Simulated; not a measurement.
An input:

```yaml
crystal:
  lattice:
    - [5.9571342421, 0.0, 0.0]
    - [-2.978567121, 5.1590295874, 0.0]
    - [0.0, 0.0, 3.6097213067]
  atoms:
    - { symbol: La, position: [0.0, 0.0, 0.0] }
    - { symbol: La, position: [0.3333333333, 0.6666666667, 0.5] }
    - { symbol: La, position: [0.6666666667, 0.3333333333, 0.5] }
hamiltonian:
  xc: pbesol
  pseudopotentials:
    kind: paw
    paw:
      La: "pseudopotentials/La.paw"
basis:
  ecutwfc: 420
  fft_grid_basis: typed
kpoints:
  mp_grid: { grid: [7, 7, 10], shift: [0, 0, 0] }
magnetization:
  spin_polarized: false
scf:
  occupations: { method: fermi_dirac, width: 0.1 }
  lower_state_search: "off"
output:
  stress: true
```

and its output:

```
Warning: the record states the generating functional pbe (its physics header spells it `PBE`), which answers neither for hamiltonian.xc's functional nor for the pbesol family's — results may be inconsistent (PPs are generated against a specific XC)
Engine: dft, aarch64-unknown-linux-gnu
Pseudopotentials: kind: paw
Pseudopotential: La, paw, valence charge 11, recommended cutoff 420 eV (normal) 
Functional definition: PBEsol
  exchange = pbesol_x
  correlation = pbesol_c
Crystal: 3 atoms, lattice volume = 110.938 Å³
Basis set: ecut = 420 eV, 2125 PW (Γ)
Bands: 21, of which v1, the nominal top of the filled ones, is band 17 counted from 1 (16 counted from 0)
Symmetry: 24 space group operations
Space group: P6/mmm (ITA 191), of the structure as read, at distance tolerance 4.8e-5 Å
k-points: 48 of 490
Non-local potential: La, projectors of the file, l = 0: 3, l = 1: 2, l = 2: 2, l = 3: 3
PAW form: soft (Blöchl's): semilocal exchange-correlation on the pseudo side does not see the compensation charge
PAW frozen core: La, regenerated for the run's functional, and the local potential with it (the file was generated under x = pbe(κ = 0.804, μ = 0.2195149727645171), c = pbe(β = 0.06672455060314922))
PAW one-centre angular grid: La, 590 points (default); XC on 64 Gauss nodes
Initial density: superposition of atomic densities (neutral atoms: chi_scale 0, normalization atom), corrected by the library's trained network
Initial wavefunctions: pseudopotential atomic-orbital guess
Functional: x = pbesol(κ = 0.804, μ = 0.12345679012345678), c = pbesol(β = 0.046)
SCF iter   1: F=—  HF=-18483.750012 eV  |F-HF|=—  |Δ(HF+E_count)|=         —  Δρ=3.56e-3  dr2=1.63e-2  ethr=1.77e-3  ⟨swp⟩=6.3  Hψ=5269  notcnv=0
SCF iter   2: F=—  HF=-18483.748140 eV  |F-HF|=—  |Δ(HF+E_count)|=   1.87e-3  Δρ=2.06e-3  dr2=3.96e-3  ethr=4.93e-5  ⟨swp⟩=2.8  Hψ=2333  notcnv=0
SCF iter   3: F=—  HF=-18483.748889 eV  |F-HF|=—  |Δ(HF+E_count)|=   7.49e-4  Δρ=4.41e-4  dr2=2.44e-4  ethr=1.20e-5  ⟨swp⟩=2.1  Hψ=1329  notcnv=0
SCF iter   4: F=—  HF=-18483.748913 eV  |F-HF|=—  |Δ(HF+E_count)|=   2.39e-5  Δρ=8.72e-5  dr2=7.98e-6  ethr=7.38e-7  ⟨swp⟩=2.0  Hψ=1301  notcnv=0
SCF iter   5: F=—  HF=-18483.748915 eV  |F-HF|=—  |Δ(HF+E_count)|=   1.53e-6  Δρ=1.85e-5  dr2=3.95e-7  ethr=2.42e-8  ⟨swp⟩=2.4  Hψ=1892  notcnv=0
SCF iter   6: F=-18483.748915 eV  HF=-18483.748915 eV  |F-HF|=4.22e-10  |Δ(HF+E_count)|=   5.15e-8  Δρ=3.15e-6  dr2=1.09e-8  ethr=3.03e-10  ⟨swp⟩=5.0  Hψ=4332  notcnv=0
SCF 1 converged in 6 iterations: F = -18483.748915 eV  dr2 = 1.09e-8
SCF converged after 6 iterations
Free energy (F): -18483.748915 eV
Harris-Foulkes:  -18483.748915 eV  (|F-HF|=4.22e-10)
Internal energy: -18483.591258 eV  (E = F + TS)
E sigma→0 (E₀):  -18483.670086 eV
Entropy (-TS):   -0.157656 eV (-52.552 meV/atom)
Fermi energy:    10.891128 eV
--- Per-component energies (eV) ---
  E_band       = -138.571649
  E_kinetic    = 578.383523
  E_local      = -1008.540967  (includes V_loc(G=0)·N_el)
  E_nonlocal   = 288.947366
  E_hartree    = 318.226297
  E_xc         = -414.322496
  E_vxc        = -440.806891  (∫ρ·V_xc dr)
  E_paw        = -15984.640316  (= ΣΔE_a)
  E_vpaw       = -193.006170  (= ΣTr[D̂ρ^β])
  E_aug_tail   = -0.000001  (compensation charges beyond the density's cutoff)
  E_ewald      = -2262.153194
  E_core_change = 0.508528  (= ΣΔE_core)
  E_smearing   = -0.157656  (= −TS)
  E_closure    = 0.000000  (closes the sum)
  Σ components = -18483.748915   (vs F -18483.748915, Δ=0.00e0)
--- Stress (GPa, compression-positive) ---
       -2.149246       0.000000       0.000000
        0.000000      -2.149246       0.000000
        0.000000       0.000000      -1.611987
  P = ⅓ Tr σ = -1.9702 GPa (-19.702 kbar)
```

The PBEsol equation of state behind this (3 atoms in its input) took 3.7 s of wall time on 2 threads (processor not recorded). The program was a development build.
